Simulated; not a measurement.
## Run record: RbYSe2

System: RbYSe2, a thin unrelaxed slab with vacuum; the cell holds 8 atoms.

Theory: DFT, PBE, PAW, plane waves, scalar-relativistic.

The input:

```yaml
crystal:
  lattice:
    - [4.281224, 0.0, 0.0]
    - [-2.15105, 3.696884, 0.0]
    - [0.0, 0.0, 25.540865]
  atoms:
    - { symbol: Se, position: [0.188269, 0.794456, 0.029649] }
    - { symbol: Se, position: [0.882747, 0.145153, 0.338457] }
    - { symbol: Se, position: [0.542782, 0.467373, 0.209782] }
    - { symbol: Se, position: [0.212898, 0.820007, 0.512018] }
    - { symbol: "Y", position: [0.207155, 0.801299, 0.273806] }
    - { symbol: "Y", position: [0.879899, 0.114651, 0.576086] }
    - { symbol: Rb, position: [0.851505, 0.113451, 0.120679] }
    - { symbol: Rb, position: [0.549423, 0.447422, 0.4259] }
hamiltonian:
  xc: pbe
  pseudopotentials: { kind: paw }
basis:
  ecutwfc: 420
kpoints:
  mp_grid: { grid: [6, 6, 1] }
scf:
  occupations: { method: cold, width: 0.3 }
  lower_state_search: "off"
  max_iter: 100
output:
  forces: true
  stress: false
```

Launched as:
```sh
dft run input.yaml --threads 2 --pin off --max-ram 5120MiB --backend cpu --events-out ev --progress --plain --runs-dir out
```

Program output, abridged:

```
Pseudopotentials: kind: paw
Pseudopotential: Se, paw, valence charge 16, recommended cutoff 420 eV (normal), Se.paw
Pseudopotential: Y, paw, valence charge 11, recommended cutoff 420 eV (normal), Y.paw
Pseudopotential: Rb, paw, valence charge 9, recommended cutoff 420 eV (normal), Rb.paw
Functional definition: PBE
Crystal: 8 atoms, lattice volume = 404.240 Å³
Basis set: ecut = 420 eV, 7883 PW (Γ), exchange–correlation on 60×60×360 points (8 copies of the dense FFT grid, shifted against one another)
Bands: 60, of which v1, the nominal top of the filled ones, is band 52 counted from 1 (51 counted from 0)
Symmetry: 1 space group operations
Space group: P1 (ITA 1), of the structure as read, at distance tolerance 7.4e-5 Å
k-points: 20 of 36 (time reversal used)
Non-local potential: Se, projectors of the file, l = 0: 2, l = 1: 2, l = 2: 3, l = 3: 1
Non-local potential: Y, projectors of the file, l = 0: 3, l = 1: 2, l = 2: 2, l = 3: 1
Non-local potential: Rb, projectors of the file, l = 0: 3, l = 1: 2, l = 2: 2
Initial density: superposition of atomic densities (neutral atoms: chi_scale 0, normalization atom), corrected by the library's trained network
Initial wavefunctions: pseudopotential atomic-orbital guess
Functional: x = pbe(κ = 0.804, μ = 0.2195149727645171), c = pbe(β = 0.06672455060314922)
SCF iter   1: F=—  HF=-36118.299918 eV  |F-HF|=—  |Δ(HF+E_count)|=         —  Δρ=2.17e-2  dr2=6.64e1  ethr=1.77e-3  ⟨swp⟩=6.6  Hψ=4601  notcnv=0
preconditioner: auto → Resta (q_TF=auto, 2.176 Å⁻¹)  ε∞=3.1  [insulator: Δε(μ)=0.730 eV  Ē_g=8.475 eV  σ=0.300 eV  W_gap=0.90  n_scr=82 (ndim 8)  ℏωp=12.3 eV  f_vac=0.328  D(μ)=-0.00/eV (n_scr^D=0)  ε∞_Penn≈3.1  vacuum switching on, ρ_ref=5.2e-3 e/Å³]
SCF iter   2: F=—  HF=-36200.557754 eV  |F-HF|=—  |Δ(HF+E_count)|=    8.22e1  S|Δr|=   6.07e-1  Δρ=1.35e-1  dr2=3.10e3  ethr=1.77e-3  ⟨swp⟩=9.8  Hψ=3808  notcnv=0  defer=38  recentre
preconditioner: auto → LDOS  [metal: Δε(μ)=0.360 eV  Ē_g=7.816 eV  σ=0.300 eV  W_gap=0.46  n_scr=82 (ndim 8)  ℏωp=12.0 eV  f_vac=0.339  D(μ)=1.27/eV (n_scr^D=6)  β→1.0]
SCF iter   3: F=—  HF=-36120.688248 eV  |F-HF|=—  |Δ(HF+E_count)|=    7.99e1  S|Δr|=   3.74e-4  Δρ=2.28e-2  dr2=7.32e1  ethr=1.77e-3  ⟨swp⟩=3.9  Hψ=3522  notcnv=0  defer=49
SCF iter   4: F=—  HF=-36119.165387 eV  |F-HF|=—  |Δ(HF+E_count)|=    1.52e0  S|Δr|=   3.91e-4  Δρ=1.66e-2  dr2=6.08e1  ethr=1.77e-3  ⟨swp⟩=2.8  Hψ=1868  notcnv=0  defer=44
SCF iter   5: F=—  HF=-36118.611418 eV  |F-HF|=—  |Δ(HF+E_count)|=   5.54e-1  S|Δr|=    0.00e0  Δρ=3.91e-2  dr2=1.75e2  ethr=1.77e-3  ⟨swp⟩=3.1  Hψ=1812  notcnv=0  defer=19  recentre
[... 13 iterations left out ...]
SCF iter  19: F=—  HF=-36116.300963 eV  |F-HF|=—  |Δ(HF+E_count)|=   1.82e-4  S|Δr|=    0.00e0  Δρ=9.66e-5  dr2=2.47e-4  ethr=1.47e-6  ⟨swp⟩=2.0  Hψ=1580  notcnv=0  defer=5
SCF iter  20: F=—  HF=-36116.300945 eV  |F-HF|=—  |Δ(HF+E_count)|=   1.83e-5  S|Δr|=    0.00e0  Δρ=5.87e-5  dr2=3.13e-5  ethr=2.38e-7  ⟨swp⟩=2.0  Hψ=1497  notcnv=0  defer=5
SCF iter  21: F=—  HF=-36116.300534 eV  |F-HF|=—  |Δ(HF+E_count)|=   4.10e-4  S|Δr|=    0.00e0  Δρ=4.02e-5  dr2=5.47e-5  ethr=3.01e-8  ⟨swp⟩=2.0  Hψ=1450  notcnv=0  defer=5
SCF iter  22: F=—  HF=-36116.300534 eV  |F-HF|=—  |Δ(HF+E_count)|=   3.49e-7  S|Δr|=    0.00e0  Δρ=1.65e-5  dr2=9.15e-6  ethr=3.01e-8  ⟨swp⟩=2.0  Hψ=1347  notcnv=0  defer=5
SCF iter  23: F=—  HF=-36116.300532 eV  |F-HF|=—  |Δ(HF+E_count)|=   1.88e-6  S|Δr|=    0.00e0  Δρ=5.17e-6  dr2=5.16e-7  ethr=8.80e-9  ⟨swp⟩=2.0  Hψ=1576  notcnv=0  defer=5
SCF iter  24: F=—  HF=-36116.300532 eV  |F-HF|=—  |Δ(HF+E_count)|=   5.17e-8  S|Δr|=    0.00e0  Δρ=3.84e-6  dr2=2.27e-7  ethr=4.96e-10  ⟨swp⟩=2.0  Hψ=1444  notcnv=0  defer=5
SCF iter  25: F=-36116.300532 eV  HF=-36116.300532 eV  |F-HF|=1.86e-8  |Δ(HF+E_count)|=   5.39e-9  S|Δr|=    0.00e0  Δρ=1.51e-6  dr2=3.54e-8  ethr=9.62e-11  ⟨swp⟩=4.6  Hψ=3730  notcnv=0
SCF 1 converged in 25 iterations: F = -36116.300532 eV  dr2 = 3.54e-8
  greatest PAW one-centre occupation: 1.000 electrons in one spin orbital (limit 2), on the Se atom at site 0 (counted from 0), in its partial waves of l = 2
SCF converged after 25 iterations
Stability not checked: this state was not tested for a lower state beside it, because cold or Methfessel-Paxton smearing, or corrected tetrahedra, fill the levels in a way that the test cannot read (fill_not_monotonic; see scf.lower_state_search)
Free energy (F): -36116.300532 eV
Harris-Foulkes:  -36116.300532 eV  (|F-HF|=1.86e-8)
Internal energy: -36116.237321 eV  (E = F + TS)
E sigma→0 (E₀):  -36116.279462 eV
Entropy (-TS):   -0.063212 eV (-7.901 meV/atom)
Fermi energy:    2.423123 eV
--- Per-component energies (eV) ---
  E_band       = -2451.361728
  E_kinetic    = 1464.279789
  E_local      = -51336.058715  (includes V_loc(G=0)·N_el)
  E_nonlocal   = -1938.949620
  E_hartree    = 24862.501726
  E_xc         = -1023.442335
  E_vxc        = -1062.776537  (∫ρ·V_xc dr)
  E_paw        = -18530.791510  (= ΣΔE_a)
  E_vpaw       = 697.168923  (= ΣTr[D̂ρ^β])
  E_aug_tail   = -0.002363  (compensation charges beyond the density's cutoff)
  E_ewald      = 10386.225707
  E_smearing   = -0.063212  (= −TS)
  E_closure    = 0.000000  (closes the sum)
  Σ components = -36116.300532   (vs F -36116.300532, Δ=0.00e0)
--- Forces (eV/Å), atoms counted from 1 ---
  atom   1  Se     0.00997201    -0.02973001    -0.22681483
  atom   2  Se     0.04570009    -0.16760424    -0.56266172
  atom   3  Se    -0.04828785    -0.02437959     1.00930081
  atom   4  Se     0.12718333    -0.21052339     1.27249840
  atom   5  Y      0.02919377     0.03952837    -0.24073738
  atom   6  Y     -0.06062970     0.06118713    -0.66020725
  atom   7  Rb     0.02998313     0.09520833    -0.19440494
  atom   8  Rb    -0.13311458     0.23631532    -0.39692296
  max |Σ_I F_I| component: 5.01e-5 eV/Å
```

The run took 40 s on 2 threads of Arm Neoverse V2, on a shared host, peak memory 0.78 GiB.
